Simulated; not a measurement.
Theory: DFT PBE, scalar-relativistic, plane waves, PAW. All cells share a 420 eV cutoff and Γ-centred k meshes spaced at most about 0.3 Å⁻¹ (about 0.25 or finer for metals, 2π included). No spin polarisation.

Temperature and zero-point effects are left out.

Two forms of AlIn2Sb3 were relaxed alike.

A.

```
Al In Sb
1.0
    -2.29413    2.29413    9.75930
     2.29413   -2.29413    9.75930
     2.29413    2.29413   -9.75930
Al In Sb
1 2 3
Direct
  0.50000 0.50000 0.00000
  0.83677 0.83677 0.00000
  0.16323 0.16323 0.00000
  0.57575 0.07575 0.50000
  0.25000 0.75000 0.50000
  0.92425 0.42425 0.50000
```

B.

```
Al In Sb
1.0
     4.59166    0.00000    0.00000
    -2.29583    3.97649    0.00000
     0.00000    0.00000   11.26543
Al In Sb
1 2 3
Direct
  0.33333 0.66667 0.66704
  0.00000 0.00000 0.99411
  0.66667 0.33333 0.33790
  0.00000 0.00000 0.73884
  0.33333 0.66667 0.42796
  0.66667 0.33333 0.08414
```

Task: Which would you expect to be lower, and how large is the difference?

Result: A is lower, by 6 meV/atom. A has Al and In ordered on zinc blende sites, space group I-4m2 (No. 119), 34.2 Å³/atom and no gap on its mesh; B has Al and In ordered on zinc blende sites, space group P3m1 (No. 156), 34.3 Å³/atom and no gap. In A, around Al lie 4 Sb at 2.73 Å; In has 4 Sb at 2.85–2.86 Å; Sb on a site of symmetry 2mm has 2 Al at 2.73 Å and 2 In at 2.86 Å; 1 more site not described. In B, Al has 4 Sb at 2.69–2.77 Å; around In on its first site lie 4 Sb at 2.84–2.88 Å; around Sb on its first site lie 3 Al at 2.77 Å and 1 In at 2.88 Å; 3 more sites not described. Both come from invented guesses.

For metals, differences of a few meV/atom aren't resolved. These runs have no spin–orbit coupling, which can matter for Sb. The zero gap of I-4m2, P3m1 may come from the functional, which often closes small gaps. Cells relaxed within their symmetry can be saddle points.
